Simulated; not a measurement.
All numbers below come from DFT PBE, scalar-relativistic, plane waves, PAW. Cutoff 420 eV, Γ-centred meshes of about 0.25 Å⁻¹ or finer for metals and 0.3 Å⁻¹ for insulators (2π included), Gaussian smearing. No spin polarisation.

Relaxed structures of Ge3I, with energies over the first row. Coordination counts Ge atoms around I (those within 1.25 times the shortest such distance or 1.15 times the sum of covalent radii; a plus sign parts nearer from farther groups; the shortest distance is added where it is long for a bond; a slash parts the counts of unlike sites).

```
#    form                        sites  V (Å³/atom)      coordination  ΔE (meV/atom)
1      R3  Ge 3a, 9b, 3a, 3a; I 3a, 3a         40.4             I 1/4              0
2   P-3m1              Ge 2d, 1a; I 1b         25.8  I 6+2 from 3.3 Å             13
3    P6mm              Ge 1a, 2b; I 1a         31.3               I 1             56
4  P4/nmm          Ge 2b, 2c, 2c; I 2c         27.6               I 2             96
```

A further structure, relaxed alike:

```xyz
8
Lattice="4.3781 0.0000 0.0000 -2.1890 3.7915 0.0000 0.0000 0.0000 14.6912" Properties=species:S:1:pos:R:3 pbc="T T T"
Ge    0.0000    0.0000    1.3358
Ge    0.0000    0.0000   13.3555
Ge    0.0000    2.5277    7.0341
Ge    2.1890    1.2638    7.6572
Ge    0.0000    2.5277   13.8301
Ge    2.1890    1.2638    0.8611
I     0.0000    2.5277    4.4344
I     2.1890    1.2638   10.2568
```

Task: Where does it fall in the ranking, and at what energy?

Result: It is the lowest, 55 meV/atom below row 1, with space group P-3m1 (No. 164) and 30.5 Å³/atom. Counting Ge atoms around I, this cell has I 1 and row 1 has I 1/4. This cell and row 1 both hold Ge–Ge nets. Ge on its first site is surrounded by 4 Ge at 2.57–2.67 Å and 3 Ge at 3.35 Å; around Ge on its second site lie 1 I at 2.60 Å and 3 Ge at 2.60 Å; Ge on its third site is surrounded by 3 Ge at 2.57 Å, 3 Ge at 3.06 Å and 3 Ge at 3.35 Å; I has 1 Ge at 2.60 Å.

Even the lowest cell shown lies +0.14 eV/atom against the elements' standard structures at this level. For metals, differences of a few meV/atom aren't resolved. Weakly bound directions are ill-defined at this level, which has no dispersion term (P-3m1 at 30.5 Å³/atom, R3, P6mm), and this can change margins and order among such cells. Spin–orbit coupling, which can matter for I, is left out. In P-3m1 at 25.8 Å³/atom, P6mm an odd number of electrons in the primitive cell allows no gap without spin; a larger cell or a magnetic state could open one. The further cell has imaginary phonons (to 40i cm⁻¹ on its k mesh, which matters in a metal), so it may be a saddle point. A kick in its own cell came back all the same. Other cells relaxed within their symmetry can be saddle points. Some structure types and database cells were kept out of the candidates from the start, so a known form may be missing.

Wall-clock times, where recorded: PBE cell relaxation (5 runs, 4 to 8 atoms), 94 s to 9.4 min each on one thread; PBE phonon run, 18 min on 3 threads. They ran on Arm Neoverse V2. Launch command of the longest: `dft run input.yaml --threads 3 --pin off --max-ram 7680MiB --backend cpu --events-out ev --progress --plain --runs-dir out`. This isn't a like-for-like benchmark. The hosts were shared with other jobs. The program was a development build.
